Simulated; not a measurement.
The elements of this relaxed trial crystal are hidden behind letters.

```
lattice vectors (Å)
   3.6270    0.0000    0.0000
  -1.8135    3.1411    0.0000
   0.0000    0.0000   17.7360
fractional positions
X 0.0000 0.0000 0.0000
Z 0.6667 0.3333 0.6656
Z 0.0000 0.0000 0.5000
Z 0.3333 0.6667 0.3344
Z 0.6667 0.3333 0.1686
Z 0.3333 0.6667 0.8314
Q 0.3333 0.6667 0.5828
Q 0.6667 0.3333 0.4172
Q 0.0000 0.0000 0.2515
Q 0.3333 0.6667 0.0868
Q 0.6667 0.3333 0.9132
Q 0.0000 0.0000 0.7485
```

The calculation used an electronic-structure code, DFT PBE, scalar-relativistic, plane waves, PAW. The final run on the 12-atom cell used 420 eV, a Γ-centred 12×12×2 mesh, 0.01 eV smearing and no spin polarisation.

* Space group: P-3m1 (No. 164)
* Conventional cell: a = 3.627 Å, c = 17.736 Å
* Volume per atom: 16.84 Å³
* Density: 4.47 g/cm³
* Formation energy: −0.653 eV/atom
* Gap on the 12×12×2 mesh of the 12-atom cell: 0.05 eV

Energies are uncorrected and count from the elements' standard states at the same level.

Question: X is an s-block element of period 3, Z is a d-block element of period 4 and Q is a p-block element of period 3. Which elements are they?

Answer: X = Mg, Z = Zn, Q = S, so the formula is MgZn5S6. Density times volume gives a mean mass of 4.47 × 16.84/1.6605 = 45.3 u per atom, and this set has 45.3 u. Among the elements that the hints allow, noble gases aside, only these give it. Mg has 6 S at 2.60 Å; Zn on a site of symmetry 3m is surrounded by 6 S at 2.56 Å; S on its first site has 6 Zn at 2.56 Å; 4 more sites not described.

Symmetry constrained the relaxation, so the result can be a saddle point. Another cell of MgZn5S6 relaxed alike, in P31m, lies 264 meV/atom lower, so this cell isn't the stable form at this level.

Wall-clock times with 12 atoms in the input, where recorded: PBE single point, 16 s; PBE cell relaxation (3 runs), 79 s to 4.8 min each. They ran on one thread of Intel Xeon at 2.5 GHz (Skylake/Cascade Lake). Launch command: `dft run input.yaml --threads 1 --pin off --max-ram 2560MiB --backend cpu --events-out ev --progress --plain --runs-dir out`. Each time covers all that its run computed. The hosts were shared, and the program was a development build.
